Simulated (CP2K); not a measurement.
The system is AgAu.

```xyz
2
Lattice="3.0574 0.0000 0.0000 0.0000 3.0574 0.0000 0.0000 0.0000 4.2953" Properties=species:S:1:pos:R:3 pbc="T T T"
Ag    0.0000    0.0000    0.0000
Au    1.5287    1.5287    2.1476
```

The cell was built by a generator and needn't be a form met in nature.

Base run:

```yaml
Program: CP2K 2026.2
Functional: PBEsol
Potentials_or_basis: POTENTIAL_UZH Ag GTH-PBE-q11, Au GTH-PBE-q11; TZVP-MOLOPT-PBE-GTH basis
Density_cutoff: 9524 eV
k_mesh: 9 × 9 × 6
Occupations: fermi-dirac, width 0.05 eV
Spin: no spin polarisation
```

Its results: band gap on the k mesh none (metal or under the smearing width); pressure -14.2 GPa.

**Question.** The run is repeated on the same cell with these changes: functional from PBEsol to vdW-DF-cx. What comes out?

**Answer.** Band gap on the k mesh none (metal or under the smearing width); pressure -12.7 GPa.

Caveats: the potentials were made for another functional, which shifts forces and pressure; the basis of atomic orbitals isn't converged, which shifts pressures, moduli and gaps; spin-orbit coupling is left out, which moves the levels of the heavy elements (some runs).

Wall-clock times with 2 atoms in the input: PBEsol band structure, 93 s; vdW-DF-cx single point, 1.7 min. They ran on one thread of Arm Neoverse V1. Launch command of the longer: `OMP_NUM_THREADS=1 cp2k.psmp -i agau_scf.inp -o agau_scf.out`. The times give a sense of scale, and aren't a controlled comparison. The hosts were shared, so the times are rough.
